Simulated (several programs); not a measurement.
What each method gives for CaCl2 (2H monolayer)

CaCl2 as a 2H monolayer, relaxed with r2SCAN in the unnamed code, was computed with several methods. In-plane lattice: a = 3.906 Å, b = 3.906 Å, γ = 120.0°; thickness between the outer nuclei 3.22 Å. Ca is surrounded by 6 Cl at 2.77 Å; Cl is surrounded by 3 Ca at 2.77 Å. No spin polarisation. The prototype was imposed, so other structures may be more stable.

```yaml
crystal:
  lattice:
    - [3.90562, 0.00000, 0.00000]
    - [-1.95281, 3.38237, 0.00000]
    - [0.00000, 0.00000, 30.66115]
  atoms:
    - { symbol: Ca, position: [0.33333, 0.66667, 0.29353] }
    - { symbol: Cl, position: [0.66667, 0.33333, 0.34612] }
    - { symbol: Cl, position: [0.66667, 0.33333, 0.24094] }
```
Periodic in the plane only; c spans the vacuum.

Gaps and times are for a single point on this cell. Times are rough, from shared hosts (AMD EPYC 7R13 Processor; Arm Neoverse V1; NVIDIA H100 80GB HBM3), and each method has its own mesh and cell size. PM6 (MOPAC), PM7 (MOPAC), GFN1-xTB (tblite), GFN2-xTB (tblite) treat a cluster of cells at its zone centre, which samples few k points: where these miss a band edge, the gap comes out too large for that reason alone. Gaps from k meshes are read at a limited set of points (mesh, symmetry points, PBE's band edges), so each method's own least gap may be somewhat smaller. xTB and the PM methods were fitted mostly to molecules, and can miss a solid's gap by electronvolts. Minimal bases can be far off for gaps. Times of the plane-wave ladder aren't listed, since it ran on unlike processors and cards. GLLB-SC's gap includes the derivative discontinuity. d marks a direct gap, i an indirect one (no mark: not told apart).

| method | kind | gap (eV) | atoms computed | processor time |
| --- | --- | --- | --- | --- |
| PM7 (MOPAC) | semi-empirical | 6.65 | cluster | – |
| GFN1-xTB (tblite) | tight binding | 3.82 | cluster | – |
| GFN2-xTB (tblite) | tight binding | 3.42 | cluster | – |
| PM6 (MOPAC) | semi-empirical | 9.08 | cluster | – |
| light PBE (260 eV and a coarse mesh) | light plane-wave | 4.83 d | 3 | 3.7 s |
| PBE/single zeta (GPAW) | small basis | 4.56 i | 3 | – |
| LDA | semilocal | 4.55 d | 3 | – |
| PBE | semilocal | 4.80 d | 3 | – |
| r2SCAN | semilocal | 5.27 d | 3 | – |
| LC-ωPBE | hybrid | 11.72 d | 3 | – |
| PBE0 | hybrid | 6.99 d | 3 | – |
| HSE06 | hybrid | 6.24 d | 3 | – |
| r2SCAN0 | hybrid | 7.26 d | 3 | – |
| GLLB-SC (GPAW) | model potential | 8.77 | 3 | – |

Against HSE06 (6.24 eV) and with closed or daggered gaps left aside, the nearest gap at the points sampled is that of PM7 (MOPAC) (+0.41 eV) and the farthest that of LC-ωPBE (+5.48 eV). HSE06 is only a yardstick of convenience: for gaps this wide it usually falls short of measured ones, so a larger value can be the better one.
